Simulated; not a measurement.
**Relaxing rhenium (fcc)**

These are results of an electronic-structure code, DFT, BLYP, plane waves (420 eV) with PAW, scalar-relativistic, not measurements. (PAW data from PBE, frozen cores regenerated.)

k-point mesh 14×14×14, Fermi-Dirac smearing 0.1 eV, no spin polarisation. Cell and atoms relax.

Starting structure:

```yaml
crystal:
  lattice:
    - [0.0, 1.9449117208, 1.9449117208]
    - [1.9449117208, 0.0, 1.9449117208]
    - [1.9449117208, 1.9449117208, 0.0]
  atoms:
    - { symbol: Re, position: [0.0, 0.0, 0.0] }
hamiltonian:
  xc: blyp
  pseudopotentials:
    kind: paw
    paw:
      Re: "pseudopotentials/Re.paw"
basis:
  ecutwfc: 420
  fft_grid_basis: typed
kpoints:
  mp_grid: { grid: [14, 14, 14], shift: [0, 0, 0] }
magnetization:
  spin_polarized: false
scf:
  occupations: { method: fermi_dirac, width: 0.1 }
relax:
  max_steps: 60
  f_tol: 0.01
  cell: {}
```

Q: What cell does the relaxation end in?

A: Fm-3m with a = 3.965 Å; 15.59 Å³ per atom against 14.71 at the start (5.9 %).

Q: How much energy does the relaxation gain?

A: 54.5 meV per atom.

Path of the relaxation (the plane waves are chosen anew near the end, which can shift the energy a little):

| step | E − E(final) (meV/atom) | V (Å³/atom) | P (GPa) | max force (eV/Å) |
| --- | --- | --- | --- | --- |
| 0 | 54.49 | 14.714 | 21.07 | 0.000 |
| 1 | 2.10 | 15.725 | -2.78 | 0.000 |
| 2 | 0.78 | 15.585 | 0.03 | 0.000 |
| 3 | 0.00 | 15.585 | 0.05 | 0.000 |
| 4 | 0.00 | 15.588 | 0.00 | 0.000 |
| 5 | 0.00 | 15.588 | 0.00 | 0.000 |

The BLYP relaxation behind this needed 2.1 s of wall time on 2 threads of Intel Xeon 6975P-C (Granite Rapids). The host was shared, and the program was a development build.
